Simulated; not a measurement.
Computed with DFT PBE, scalar-relativistic, plane waves, PAW. All cells share a 420 eV cutoff and Γ-centred k meshes spaced about 0.3 Å⁻¹ or finer (0.25 for metals, 2π included). No spin polarisation.

These are static total energies at zero pressure.

Two relaxed structures of ZrPb2O5:

A.

```cif
data_structure
_symmetry_space_group_name_H-M 'Pm'
_symmetry_Int_Tables_number 6
_cell_length_a 5.4378
_cell_length_b 3.4866
_cell_length_c 8.1673
_cell_angle_alpha 90.000
_cell_angle_beta 94.161
_cell_angle_gamma 90.000
_cell_volume 154.44
loop_
_atom_site_label
_atom_site_type_symbol
_atom_site_symmetry_multiplicity
_atom_site_Wyckoff_symbol
_atom_site_fract_x
_atom_site_fract_y
_atom_site_fract_z
_atom_site_occupancy
Zr1 Zr 1 b 0.13417 0.50000 0.12049 1
Pb1 Pb 1 b 0.61890 0.50000 0.75630 1
Pb2 Pb 1 a 0.60504 0.00000 0.34391 1
O1 O 1 a 0.93543 0.00000 0.22329 1
O2 O 1 b 0.97206 0.50000 0.90992 1
O3 O 1 b 0.38824 0.50000 0.36954 1
O4 O 1 a 0.73901 0.00000 0.59516 1
O5 O 1 a 0.36315 0.00000 0.09939 1
```

B.

```cif
data_structure
_symmetry_space_group_name_H-M 'Pmmn:1'
_symmetry_Int_Tables_number 59
_cell_length_a 3.3991
_cell_length_b 12.9723
_cell_length_c 6.2953
_cell_angle_alpha 90.000
_cell_angle_beta 90.000
_cell_angle_gamma 90.000
_cell_volume 277.58
loop_
_atom_site_label
_atom_site_type_symbol
_atom_site_symmetry_multiplicity
_atom_site_Wyckoff_symbol
_atom_site_fract_x
_atom_site_fract_y
_atom_site_fract_z
_atom_site_occupancy
Zr1 Zr 2 b 0.00000 0.50000 0.63244 1
Pb1 Pb 4 e 0.50000 0.32546 0.28334 1
O1 O 4 e 0.50000 0.44267 0.83590 1
O2 O 2 a 0.50000 0.50000 0.41508 1
O3 O 4 e 0.00000 0.65857 0.52321 1
```

Question: Which form is favoured at zero pressure, and by what margin per atom?

Answer: B is lower, by 65 meV/atom. A has space group Pm (No. 6), 19.3 Å³/atom and a gap of 1.01 eV on its mesh; B has space group Pmmn (No. 59), 17.3 Å³/atom and a gap of 2.36 eV. Counting O atoms around Pb and Zr (those within 1.25 times the shortest such distance or 1.15 times the sum of covalent radii; a plus sign parts nearer from farther groups; a slash parts the counts of unlike sites), A has Zr 1+5, Pb 3/5 and B has Zr 8, Pb 4. B holds O–O pairs (shortest 1.49 Å, as in peroxide); in A the shortest O–O distance is 2.60 Å. In A, Zr is surrounded by 1 O at 1.87 Å, 4 O at 2.16–2.25 Å, 1 O at 2.37 Å, 2 Zr at 3.49 Å and 2 Pb at 3.50 Å; around Pb on its first site lie 3 O at 2.22–2.31 Å; O on its first site has 1 Pb at 2.11 Å, 2 Zr at 2.25 Å and 1 O at 2.60 Å; 5 more sites not described. In B, around Zr lie 8 O at 2.17–2.25 Å; Pb is surrounded by 4 O at 2.28–2.48 Å; O on a site of symmetry m has 1 O at 1.49 Å, 2 Zr at 2.25 Å, 1 O at 2.75 Å and 2 O at 2.91 Å; 2 more sites not described. Both come from trial cells of a structure search.

Weakly bound directions are ill-defined at this level, which has no dispersion term (Pmmn), and this can change margins and order among such cells. These runs have no spin–orbit coupling, which can matter for Pb. Kohn–Sham gaps at this level usually fall short of measured ones. The missing spin–orbit coupling can work the other way here. With atoms moved at random, B came back. A had no clear such test and can be a saddle point.

The two forms differ in redox state as well as in packing. With one peroxide group per formula unit, B balances as Zr(IV), two Pb(II), three oxide ions and one O₂²⁻. A has no O–O bond, so its charge count calls for one Pb(II) and one Pb(IV). The 2.11 Å Pb–O contact fits this, as it must belong to the second Pb site and is shorter than any bond around the first.

B's advantage of 65 meV/atom probably reflects the reluctance of lead to give up its relativistically stabilised 6s pair: oxide is oxidised instead, while Zr gains the eightfold coordination that suits its size. The smaller gap of A also fits Pb(IV), whose empty 6s states, mixed with O 2p, typically form a low conduction band. B is also the denser form, so moderate compression should widen its lead. The ordering doesn't show that either form would survive against separation into lead zirconate and lead oxides or oxygen.

Time and hardware: of two of the runs behind this (PBE cell relaxation; inputs of 8 to 16 atoms), the shorter needed 3.1 min of wall time and the longer 17 min, on one thread of Intel Xeon at 2.7 GHz. Launch command: `dft run input.yaml --threads 1 --pin off --max-ram 2560MiB --backend cpu --events-out ev --progress --plain --runs-dir out`. The hosts were shared, and the program was a development build.
